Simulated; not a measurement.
Put Li₂Ca₃Ru in P-62m (No. 189): Li on 2c; Ca on 3g; Ru on 1a.

The calculation used DFT PBE, scalar-relativistic, plane waves, PAW. Cutoff 420 eV, Γ-centred mesh, Gaussian smearing, collinear spin.

Formation energies are uncorrected and refer to the elements' standard structures at the same level.

Q: Predict the relaxed structure.

A:

Space group P-62m (No. 189). a = 6.530 Å, b = 6.530 Å, c = 4.401 Å, α = 90.00°, β = 90.00°, γ = 120.00°
```json
{"atom": "Li", "site": "2c", "symmetry": "-6..", "x": "0.3333", "y": "0.6667", "z": "0.0000"}
{"atom": "Ca", "site": "3g", "symmetry": "m2m", "x": "0.7061", "y": "0.0000", "z": "0.5000"}
{"atom": "Ru", "site": "1a", "symmetry": "-62m", "x": "0.0000", "y": "0.0000", "z": "0.0000"}
```

Around Li lie 6 Ca at 3.19 Å, 3 Ru at 3.77 Å and 3 Li at 3.77 Å; Ca is surrounded by 2 Ru at 2.92 Å, 4 Li at 3.19 Å and 2 Ca at 3.32 Å; Ru is surrounded by 6 Ca at 2.92 Å. Another local minimum with the same sites may exist.

Q: Where does its energy lie, and is it a metal?

A: The formation energy is +0.29 eV/atom. The gap on the 6×6×8 mesh of the 6-atom cell is 0 eV (a metal). The net moment per atom is 0.00 μB. The moment by site is all under 0.1 μB. The separate elements lie lower, so it is unstable against them.

The last run used collinear spin and Gaussian smearing of 0.10 eV. Symmetry constrained the relaxation, so the result can be a saddle point. Another cell of Li2Ca3Ru relaxed alike but without spin, in Cmmm, lies 47 meV/atom lower, so this cell isn't the stable form at this level. Site moments count only spheres around the atoms; the net moment includes the space between them.

Wall times with 6 atoms in the input, where recorded: PBE single point (2 runs), 8.4 to 28 s each; PBE cell relaxation (3 runs), 2 to 6 min each. They ran on one thread of Intel Xeon Platinum 8259CL (Skylake/Cascade Lake). Launch command: `dft run input.yaml --threads 1 --pin off --max-ram 2560MiB --backend cpu --events-out ev --progress --plain --runs-dir out`. Each time covers all that its run computed. The hosts were shared, and the program was a development build.
